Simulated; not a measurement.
All numbers below come from an electronic-structure code, DFT PBE, scalar-relativistic, plane waves, PAW. All cells share a 420 eV cutoff and Γ-centred k meshes spaced at most about 0.3 Å⁻¹ (about 0.25 or finer for metals, 2π included). No spin polarisation.

Each guess is relaxed in cell and atoms at zero pressure, on a coarse mesh first where it starts far from rest and then on a converged one. The steps can't lower the symmetry of the start, but it can rise. Energies are static (0 K, no zero-point motion).

Two unrelaxed guesses for BiSe₄:

A.

```cif
data_structure
_symmetry_space_group_name_H-M 'I4/mmm'
_symmetry_Int_Tables_number 139
_cell_length_a 4.9498
_cell_length_b 4.9498
_cell_length_c 11.8199
_cell_angle_alpha 90.000
_cell_angle_beta 90.000
_cell_angle_gamma 90.000
_cell_volume 289.60
loop_
_atom_site_label
_atom_site_type_symbol
_atom_site_symmetry_multiplicity
_atom_site_Wyckoff_symbol
_atom_site_fract_x
_atom_site_fract_y
_atom_site_fract_z
_atom_site_occupancy
Bi1 Bi 2 a 0.00000 0.00000 0.00000 1
Se1 Se 4 e 0.50000 0.50000 0.11834 1
Se2 Se 4 d 0.00000 0.50000 0.25000 1
```

B.

```cif
data_structure
_symmetry_space_group_name_H-M 'Im-3m'
_symmetry_Int_Tables_number 229
_cell_length_a 6.5966
_cell_length_b 6.5966
_cell_length_c 6.5966
_cell_angle_alpha 90.000
_cell_angle_beta 90.000
_cell_angle_gamma 90.000
_cell_volume 287.06
loop_
_atom_site_label
_atom_site_type_symbol
_atom_site_symmetry_multiplicity
_atom_site_Wyckoff_symbol
_atom_site_fract_x
_atom_site_fract_y
_atom_site_fract_z
_atom_site_occupancy
Bi1 Bi 2 a 0.00000 0.00000 0.00000 1
Se1 Se 8 c 0.25000 0.25000 0.25000 1
```

**Question.** Which guess leads to the lower structure, and by how much?

**Answer.** A ends lower, by 210 meV/atom. A: I4/mmm at 29.0 Å³/atom → I4/mmm at 27.2 Å³/atom; B: Im-3m at 28.7 Å³/atom → Im-3m at 30.1 Å³/atom. Counting Se atoms around Bi (those within 1.25 times the shortest such distance or 1.15 times the sum of covalent radii, 1.27 where that leaves under three; a plus sign parts nearer from farther groups), the end of A has Bi 2+8 and the end of B has Bi 8. End of A. Conventional cell: a = 5.440 Å, c = 9.196 Å. Bi has 2 Se at 2.86 Å and 8 Se at 3.56 Å; Se on a site of symmetry 4mm is surrounded by 4 Se at 2.78 Å and 1 Bi at 2.86 Å; around Se on a site of symmetry -4m2 lie 4 Se at 2.78 Å. End of B. Conventional cell: a = 6.700 Å. Bi is surrounded by 8 Se at 2.90 Å; around Se lie 2 Bi at 2.90 Å and 6 Se at 3.35 Å.

Ends held by symmetry can be saddle points. Neither end is the lowest form computed: that has space group P4/mcc (No. 124) and lies 0.34 eV/atom below the better end. Even the lowest of the cells shown lies +0.27 eV/atom against the elements. These runs have no spin–orbit coupling, which can matter for Bi. In Im-3m, I4/mmm an odd number of electrons in the primitive cell allows no gap without spin; a larger cell or a magnetic state could open one. Some structure types and database cells were kept out of the candidates from the start, so a known form may be missing.
